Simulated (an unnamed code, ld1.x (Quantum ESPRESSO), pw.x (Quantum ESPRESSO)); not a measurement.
scandium (Sc): does the TM potential hold in the solid?

| Quantity | Value |
| --- | --- |
| Element | Sc (Z = 21) |
| Generator | ld1.x (Quantum ESPRESSO) 7.5 |
| Type | norm-conserving Troullier–Martins (Kleinman–Bylander form) |
| Functional | PBEsol |
| Relativity | scalar-relativistic |
| Frozen core | [Ar] |
| Valence charge | 3 |
| Reference configuration | 3d1 4s0 4p0 (charge +2) |
| Partial waves | 4p (bound, empty): rc 3.00 bohr; 3d (bound): rc 2.40 bohr; 4s (bound, empty): rc 2.95 bohr |
| Local potential | the s channel |
| Core correction | Bessel-smoothed model core, default radius (core density twice the valence density) |

Atomic tests: cutoffs needed: 35 Ry and 40 Ry (the cutoffs (Ry, on a coarse ladder) from which the occupation-weighted sum of valence levels, in a spherical-Bessel basis at the reference potential, stays within 10 and 1 mRy of its value at 400 Ry); ghost test: no extra level below or beside the all-electron valence levels (p, d, s, f tested) (spherical-Bessel basis up to 400 Ry, 20 bohr box); largest excitation error: -166 meV (all-electron minus pseudo) for 3d0 4s2 4p0, out of 7 test configurations.

Crystal test: fcc Sc in pw.x 7.5, no spin, 12³ k-points, Fermi–Dirac smearing 0.01 Ry, cutoffs 50/200 Ry. The reference is all-electron LAPW (unnamed code) with the same functional, mesh and smearing; V0 and B0 come from Birch–Murnaghan fits to the pressures at five volumes. Errors are pseudo minus all-electron; Δ is the rms difference of the E(V) curves that follow from these fits, minima aligned, over ±6 % about the mean V0. Mesh and smearing are coarse, so the numbers serve the comparison and aren't converged zero-temperature values; the lattice is a test structure that the element need not adopt.

```csv
V (Å³/atom),P all-electron (GPa),P pseudo (GPa)
22.593,2.97,7.52
23.187,1.42,5.51
23.782,0.02,3.71
24.377,-1.24,2.08
24.971,-2.38,0.61
```

All-electron: a0 = 4.566 Å (V0 = 23.79 Å³/atom), B0 = 53.1 GPa.

Pseudopotential: mean pressure error (GPa): +3.73. The pressure does not cross zero within the volumes sampled, so no fit is given. This is a poor potential for the solid.

**Question.** At the middle volume, how do free energy and pressure move when the wave cutoff is lowered (ecutrho kept at four times it)?

**Answer.**

```tsv
cutoff (Ry)	shift of F (meV/atom)	shift of P (GPa)
22	+1876.2	-29.92
30	+287.1	-9.89
40	+12.2	-0.80
```

The run at the middle volume (72 k-points, 15 iterations) took about 9.1 s on one core of a shared host (Neoverse-V2, 96 threads, 742 GiB, load 35).
